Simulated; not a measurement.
Put Nb5N in I4/mmm (No. 139): Nb on 4e, 2b and 4e; N on 2a. The guess for Nb5N was proposed by analogy with related compounds.

All numbers below come from DFT PBE, scalar-relativistic, plane waves, PAW. Cutoff 420 eV, Γ-centred mesh, Gaussian smearing, no spin polarisation.

Formation energies are uncorrected and refer to the elements' standard structures at the same level (N₂ as a molecule).

Task: Give the relaxed lattice parameters and positions.

Result:

Space group I4/mmm (No. 139). a = 3.242 Å, b = 3.242 Å, c = 18.248 Å, α = 90.00°, β = 90.00°, γ = 90.00°
```json
{"atom": "Nb", "site": "4e", "symmetry": "4mm", "x": "0.5000", "y": "0.5000", "z": "0.3868"}
{"atom": "Nb", "site": "2b", "symmetry": "4/mmm", "x": "0.5000", "y": "0.5000", "z": "0.0000"}
{"atom": "Nb", "site": "4e", "symmetry": "4mm", "x": "0.0000", "y": "0.0000", "z": "0.2955"}
{"atom": "N", "site": "2a", "symmetry": "4/mmm", "x": "0.0000", "y": "0.0000", "z": "0.0000"}
```

Around Nb on a site of symmetry 4mm lie 1 N at 2.07 Å, 4 Nb at 2.83 Å and 9 Nb at 3.09–3.33 Å; Nb on a site of symmetry 4/mmm has 4 N at 2.29 Å, 12 Nb at 3.09–3.24 Å and 2 Nb at 3.73 Å; Nb on a second site of symmetry 4mm is surrounded by 8 Nb at 2.83 Å, 5 Nb at 3.24–3.33 Å and 1 Nb at 3.73 Å; around N lie 2 Nb at 2.07 Å and 4 Nb at 2.29 Å. Another local minimum with the same sites may exist.

Task: And its energy and gap?

Result: The formation energy is −0.38 eV/atom and the gap on the 14×14×14 mesh of the 6-atom cell is 0 eV (a metal). A negative formation energy is needed for stability but isn't enough: competing phases decide.

The last run used Gaussian smearing of 0.10 eV. A later test with randomly moved atoms came back to the same energy, though modes that don't fit the test's cell weren't probed.

Wall times with 6 atoms in the input, where recorded: PBE single point, 37 s; PBE cell relaxation (2 runs), 44 s to 4.6 min each. They ran on one thread of Arm Neoverse V1. Launch command: `dft run input.yaml --threads 1 --pin off --max-ram 2560MiB --backend cpu --events-out ev --progress --plain --runs-dir out`. Each time covers all that its run computed. The hosts were shared, so the times are rough. The program was a development build.
